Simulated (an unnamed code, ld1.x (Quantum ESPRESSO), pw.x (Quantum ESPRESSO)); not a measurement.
iridium (Ir): does the TM potential hold in the solid?

```
Element                 : Ir (Z = 77)
Generator               : ld1.x (Quantum ESPRESSO) 7.5
Type                    : norm-conserving Troullier–Martins (Kleinman–Bylander form)
Functional              : PBEsol
Relativity              : scalar-relativistic
Frozen core             : [Xe] 4f14
Valence charge          : 9
Reference configuration : 5d7 6s2 6p0
Partial waves           : 6p (bound, empty): rc 2.55 bohr; 5d (bound): rc 1.80 bohr; 6s (bound): rc 2.25 bohr
Local potential         : the s channel
Core correction         : none
```

Crystal test: diamond Ir in pw.x 7.5, no spin, 8³ k-points, Fermi–Dirac smearing 0.01 Ry, cutoffs 60/240 Ry. The reference is all-electron LAPW (unnamed code) with the same functional, mesh and smearing; V0 and B0 come from Birch–Murnaghan fits to the pressures at five volumes. Errors are pseudo minus all-electron; Δ is the rms difference of the E(V) curves that follow from these fits, minima aligned, over ±6 % about the mean V0. Mesh and smearing are coarse, so the numbers serve the comparison and aren't converged zero-temperature values; the lattice is a test structure that the element need not adopt.

```
V (Å³/atom)  P all-electron (GPa)  P pseudo (GPa)
     19.847                 11.88           22.81
     20.370                  5.48           15.52
     20.892                 -0.03            9.19
     21.414                 -4.78            3.71
     21.937                 -8.86           -1.04
```

All-electron: a0 = 5.508 Å (V0 = 20.89 Å³/atom), B0 = 204.5 GPa.

Pseudopotential: mean pressure error (GPa): +9.30; a0 (Å): 5.588; a0 error (%): +1.46; B0 error (%): -6.6; Δ (meV/atom): 40.1. The largest radius (2.55 bohr) exceeds half the bond length (2.25 bohr), so the spheres overlap, which is one possible source of error among others. This is a poor potential for the solid.

Question: At the middle volume, how do free energy and pressure move when the wave cutoff is lowered (ecutrho kept at four times it)?

Answer:

```json
{"cutoff (Ry)": "27", "shift of F (meV/atom)": "+2439.7", "shift of P (GPa)": "-85.88"}
{"cutoff (Ry)": "36", "shift of F (meV/atom)": "+183.8", "shift of P (GPa)": "-11.02"}
{"cutoff (Ry)": "48", "shift of F (meV/atom)": "+3.0", "shift of P (GPa)": "+0.08"}
```

Input at the middle volume:

```
&control
  calculation='scf', prefix='x', pseudo_dir='./', outdir='./tmp', tstress=.true., disk_io='none'
/
&system
  ibrav=0, nat=2, ntyp=1, ecutwfc=60, ecutrho=240, nbnd=17,
  occupations='smearing', smearing='fd', degauss=0.01
/
&electrons
  conv_thr=1e-09, mixing_beta=0.4, electron_maxstep=70
/
ATOMIC_SPECIES
Ir 1.0 Ir.UPF
CELL_PARAMETERS angstrom
  0.00000000 2.75418646 2.75418646
  2.75418646 0.00000000 2.75418646
  2.75418646 2.75418646 0.00000000
ATOMIC_POSITIONS crystal
Ir 0.0000 0.0000 0.0000
Ir 0.2500 0.2500 0.2500
K_POINTS automatic
8 8 8 0 0 0
```

```bash
pw.x < Ir.scf.in > Ir.scf.out
```

Lines of the output:

```
Message from routine setup:
     using ibrav=0 with symmetry is DISCOURAGED, use correct ibrav instead
     lattice parameter (alat)  =       7.3605  a.u.
     unit-cell volume          =     281.9724 (a.u.)^3
     number of electrons       =        18.00
     number of Kohn-Sham states=           17
     kinetic-energy cutoff     =      60.0000  Ry
     charge density cutoff     =     240.0000  Ry
     scf convergence threshold =      1.0E-09
     Exchange-correlation= PBESOL
     number of k points=    29  Fermi-Dirac smearing, width (Ry)=  0.0100
     iteration #  1     ecut=    60.00 Ry     beta= 0.40
     total energy              =     -81.29969086 Ry
     estimated scf accuracy    <       0.02826148 Ry
     iteration #  2     ecut=    60.00 Ry     beta= 0.40
     total energy              =     -81.29689394 Ry
     estimated scf accuracy    <       0.00835442 Ry
     iteration #  3     ecut=    60.00 Ry     beta= 0.40
     total energy              =     -81.29742452 Ry
     estimated scf accuracy    <       0.00003397 Ry
     iteration #  4     ecut=    60.00 Ry     beta= 0.40
     total energy              =     -81.29743984 Ry
     estimated scf accuracy    <       0.00000569 Ry
     iteration #  5     ecut=    60.00 Ry     beta= 0.40
     total energy              =     -81.29743975 Ry
     estimated scf accuracy    <       0.00000065 Ry
     iteration #  6     ecut=    60.00 Ry     beta= 0.40
     total energy              =     -81.29743978 Ry
     estimated scf accuracy    <       0.00000002 Ry
     iteration #  7     ecut=    60.00 Ry     beta= 0.40
     total energy              =     -81.29743978 Ry
     estimated scf accuracy    <          4.6E-09 Ry
     iteration #  8     ecut=    60.00 Ry     beta= 0.40
     total energy              =     -81.29743978 Ry
     estimated scf accuracy    <          1.9E-09 Ry
     iteration #  9     ecut=    60.00 Ry     beta= 0.40
     the Fermi energy is    11.6309 ev
!    total energy              =     -81.29743979 Ry
     estimated scf accuracy    <          2.3E-11 Ry
     smearing contrib. (-TS)   =      -0.00856806 Ry
     The total energy is F=E-TS. E is the sum of the following terms:
     one-electron contribution =       5.29781159 Ry
     hartree contribution      =      12.20293516 Ry
     xc contribution           =     -14.95497789 Ry
     ewald contribution        =     -83.83464059 Ry
     convergence has been achieved in   9 iterations
          total   stress  (Ry/bohr**3)                   (kbar)     P=       91.92
     Message from routine punch:
     Nothing written, as per user request (disk_io='none')
```

The run at the middle volume (29 k-points, 9 iterations) took about 17 s on one core of a shared host (Neoverse-V1, 32 threads, 247 GiB, load 15).
